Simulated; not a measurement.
Start of a relaxation of LiPb:

Space group P1 (No. 1). a = 2.721 Å, b = 3.340 Å, c = 5.784 Å, α = 91.88°, β = 101.48°, γ = 103.07°
```
atom  site  symmetry       x       y       z
  Li    1a         1  0.3707  0.3776  0.8421
  Pb    1a         1  0.3397  0.8412  0.2959
```

Method: DFT PBE, scalar-relativistic, plane waves, PAW. Cutoff 420 eV, Gaussian smearing, Γ-centred meshes. Cell and atoms relax first on a coarse mesh, the cell is then made exact in the group found at 0.06 to 0.08 Å, and last on a converged mesh; the steps can't lower the symmetry of their start. No spin polarisation.

A guess keeps its type if space group and coordination stay and the shape of the cell changes little (axis ratios within about 15 %, angles within 6°); the volume may change.

Problem. Will the relaxed cell still be of the starting type?

Solution. It doesn't keep its type. The symmetry goes from P1 (No. 1) to Pm-3m (No. 221). The end has the caesium chloride type. The volume per atom shrinks by 8.9 %, from 25.0 to 22.8 Å³. The shortest distance goes from 2.72 Å (Li–Li and Pb–Pb) to 3.09 Å (Li–Pb). Counting neighbours within 15 % of an atom's shortest distance, the start has Li 3, Pb 3 and the end Li 8, Pb 8. In detail, at the end around Li lie 8 Pb at 3.09 Å and 6 Li at 3.57 Å; Pb has 8 Li at 3.09 Å and 6 Pb at 3.57 Å.

```cif
data_structure
_symmetry_space_group_name_H-M 'Pm-3m'
_symmetry_Int_Tables_number 221
_cell_length_a 3.5720
_cell_length_b 3.5720
_cell_length_c 3.5720
_cell_angle_alpha 90.000
_cell_angle_beta 90.000
_cell_angle_gamma 90.000
_cell_volume 45.58
loop_
_atom_site_label
_atom_site_type_symbol
_atom_site_symmetry_multiplicity
_atom_site_Wyckoff_symbol
_atom_site_fract_x
_atom_site_fract_y
_atom_site_fract_z
_atom_site_occupancy
Li1 Li 1 a 0.00000 0.00000 0.00000 1
Pb1 Pb 1 b 0.50000 0.50000 0.50000 1
```

The last run used a 14×14×10 mesh (in the run's order of axes) for its 2-atom cell and Gaussian smearing of 0.10 eV. The end has P4/mmm (No. 123) at a tolerance of 0.01 Å; the cell shown is made exact in the group found at 0.05 Å. These runs have no spin–orbit coupling, which can matter for Pb. A later test with randomly moved atoms ended 1 meV/atom higher, in P4/mmm at a loose tolerance, which is no clear verdict on its stability.

Time and hardware: of two of the runs behind this (PBE cell relaxation; inputs of 2 atoms), the shorter took 46 s of wall time and the longer 5.6 min, on one thread of Intel Xeon 6975P-C (Granite Rapids). Launch command: `dft run input.yaml --threads 1 --pin off --max-ram 2560MiB --backend cpu --events-out ev --progress --plain --runs-dir out`. The hosts were shared with other jobs. The program was a development build.
